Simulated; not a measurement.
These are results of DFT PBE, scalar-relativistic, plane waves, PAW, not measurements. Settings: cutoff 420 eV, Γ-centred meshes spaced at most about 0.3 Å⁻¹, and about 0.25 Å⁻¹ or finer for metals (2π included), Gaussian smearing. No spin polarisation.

All energies are static (0 K, no zero-point motion).

Problem. Order these relaxed structures of HfGa2Te3 by energy, lowest first, with the energy over the lowest of them.
A.

```
Hf Ga Te
1.0
     7.44960    0.00000    0.00000
    -3.72480    6.45154    0.00000
     0.00000    0.00000    3.64816
Hf Ga Te
1 2 3
Direct
  0.00000 0.00000 0.00000
  0.33333 0.66667 0.00000
  0.66667 0.33333 0.00000
  0.50000 0.00000 0.50000
  0.50000 0.50000 0.50000
  0.00000 0.50000 0.50000
```

B.

```
Hf Ga Te
1.0
     4.23406    0.00000    0.00000
     0.00000    4.23406    0.00000
     0.00000    0.00000    8.31257
Hf Ga Te
1 2 3
Direct
  0.50000 0.50000 0.00000
  0.50000 0.00000 0.68867
  0.00000 0.50000 0.31133
  0.50000 0.00000 0.33602
  0.00000 0.50000 0.66398
  0.00000 0.00000 0.00000
```

C.

```
Hf Ga Te
1.0
     3.96897    2.29149    3.46190
    -3.96897    2.29149    3.46190
     0.00000   -4.58297    3.46190
Hf Ga Te
1 2 3
Cartesian
  0.0000 0.0000 0.0000
  0.0000 0.0000 6.7073
  0.0000 0.0000 3.6784
  -1.9845 1.1457 1.7309
  1.9845 1.1457 1.7309
  0.0000 -2.2915 1.7309
```

D.

```
Hf Ga Te
1.0
    -2.93035    2.93035    6.19596
     2.93035   -2.93035    6.19596
     2.93035    2.93035   -6.19596
Hf Ga Te
1 2 3
Direct
  0.50000 0.50000 0.00000
  0.75000 0.25000 0.50000
  0.25000 0.75000 0.50000
  0.50000 0.00000 0.50000
  0.00000 0.50000 0.50000
  0.00000 0.00000 0.00000
```

Solution. C (0 meV/atom), B (205 meV/atom), D (747 meV/atom), A (852 meV/atom). Forms: C R-3m; B P-4m2; D I4/mmm; A P6/mmm. Counting Te atoms around Ga and Hf (those within 1.25 times the shortest such distance or 1.15 times the sum of covalent radii, 1.27 where that leaves under three; a plus sign parts nearer from farther groups; the shortest distance is added where it exceeds 1.18 times the sum of covalent radii): C has Hf 6, Ga 3; B has Hf 4+4, Ga 5+2; D has Hf 4, Ga 2 from 3.1 Å; A has Hf 12 from 4.1 Å, Ga 6. D holds Te–Te nets (shortest 2.93 Å) (bonds between like non-metal atoms; other contacts aren't counted). All come from invented guesses.

Spin–orbit coupling, which can matter for Hf and Te, is left out. Cells relaxed within their symmetry can be saddle points. Some structure types and database cells were kept out of the candidates from the start, so a known form may be missing.
